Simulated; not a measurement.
LiScS2 as one 4-atom ordering (R-3m) on the rocksalt lattice, relaxed with r2SCAN: space group R-3m (No. 166), trigonal; a = 3.690 Å, c = 18.230 Å in the conventional setting, 17.92 Å³ an atom. Around Li lie 6 S at 2.65 Å; around Sc lie 6 S at 2.58 Å; around S lie 3 Sc at 2.58 Å and 3 Li at 2.65 Å. One-shot G0W0@PBE on a 4×4×4 mesh (contour deformation, no spin-orbit coupling), from a PBE gap of 1.490 eV over the mesh points (the G0W0 gap is indirect on the mesh); the number N of bands summed and the screening cutoff rise together. The cell comes from a prototype generator: it can be a known phase or a hypothetical one. Spin polarisation is off.

```tsv
N	cutoff (eV)	1000/N	G0W0 gap (eV)
129	80	7.752	2.875
282	140	3.546	2.958
```

Lay a straight line in 1000/N through these rows.
The slope is -0.0197 eV per unit of 1000/N and the intercept 3.028 eV.

Predict the gap at N = 508 (210 eV).
3.028 + (-0.0197) × 1.969 = 2.989 eV; the run gives 3.001 eV, +0.012 eV from the line.

With that run's result added, what limit do the last two rows suggest?
Their slope is (3.001 − 2.958)/(1.969 − 3.546) = -0.0273, which meets 1/N = 0 at 3.05 eV, against 3.028 eV from the first line. The slope steepens, so 1/N isn't yet asymptotic and the true limit probably lies higher still; the k mesh isn't extrapolated.

Cost: 3 timed runs behind this (inputs of 4 atoms) took 33 s to 7.1 min of wall time each, on 2 threads of Arm Neoverse V2. Launch command: `dft run input.yaml --threads 2 --pin off --max-ram 3686MiB --backend cpu --events-out ev --progress --plain --runs-dir out`. The hosts were shared, and the program was a development build.
